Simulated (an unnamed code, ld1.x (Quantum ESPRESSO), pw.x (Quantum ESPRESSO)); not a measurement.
## Equation-of-state test of one PAW potential (strontium (Sr))

```
Element                 : strontium (Sr)
Generator               : ld1.x (Quantum ESPRESSO) 7.5
Type                    : PAW
Functional              : PBE
Relativity              : scalar-relativistic
Frozen core             : [Ar] 3d10
Valence charge          : 10
Reference configuration : 4s2 4p6 4d1 5s1 5p0
Partial waves           : 4s (bound): rcut 1.75, rcutus 2.05 bohr; 5s (bound): rcut 1.75, rcutus 2.05 bohr; 4p (bound): rcut 2.50, rcutus 2.75 bohr; 5p (bound, empty): rcut 2.50, rcutus 2.75 bohr; 4d (bound): rcut 2.50, rcutus 3.45 bohr; 4d channel at 4.8 Ry: rcut 2.50, rcutus 3.45 bohr
Local potential         : all-electron potential smoothed inside 2.75 bohr (lloc = -1)
Core correction         : none
Augmentation charge     : BESSEL, radius 1.30 bohr
```

Atomic tests: cutoffs needed: 12 Ry and 21 Ry (the cutoffs (Ry, on a coarse ladder) from which the occupation-weighted sum of valence levels, in a spherical-Bessel basis at the reference potential, stays within 10 and 1 mRy of its value at 400 Ry); ghost test: no extra level below or beside the all-electron valence levels (s, p, d, f tested) (spherical-Bessel basis up to 400 Ry, 20 bohr box); configuration tests: 1 of 7 tests not solved or not reliable.

Crystal test: diamond Sr in pw.x 7.5, no spin, 8³ k-points, Fermi–Dirac smearing 0.01 Ry, cutoffs 40/320 Ry. The reference is all-electron LAPW (unnamed code) with the same functional, mesh and smearing; V0 and B0 come from Birch–Murnaghan fits to the pressures at five volumes. Errors are pseudo minus all-electron; Δ is the rms difference of the E(V) curves that follow from these fits, minima aligned, over ±6 % about the mean V0. Mesh and smearing are coarse, so the numbers serve the comparison and aren't converged zero-temperature values; the lattice is a test structure that the element need not adopt.

All-electron: a0 = 9.581 Å (V0 = 109.95 Å³/atom), B0 = 2.7 GPa.

How far does the potential miss the all-electron equation of state?

mean pressure error (GPa): +0.02; a0 (Å): 9.608; a0 error (%): +0.28; B0 error (%): +0.7; Δ (meV/atom): 0.5. Atomic configuration tests: 1 of 7 tests not solved or not reliable.

```csv
V (Å³/atom),P all-electron (GPa),P pseudo (GPa)
104.603,0.15,0.17
107.355,0.07,0.09
110.108,-0.00,0.02
112.861,-0.07,-0.05
115.613,-0.13,-0.11
```

At the middle volume, how do free energy and pressure move when the wave cutoff is lowered (ecutrho held at 320 Ry)?

```tsv
cutoff (Ry)	shift of F (meV/atom)	shift of P (GPa)
18	+23.0	-0.13
24	+5.4	-0.02
32	+1.3	+0.01
```

The run at the middle volume (29 k-points, 40 iterations) took about 4.8 min on one core of a shared host (Intel(R) Xeon(R) Platinum 8488C, 192 threads, 372 GiB, load 52).
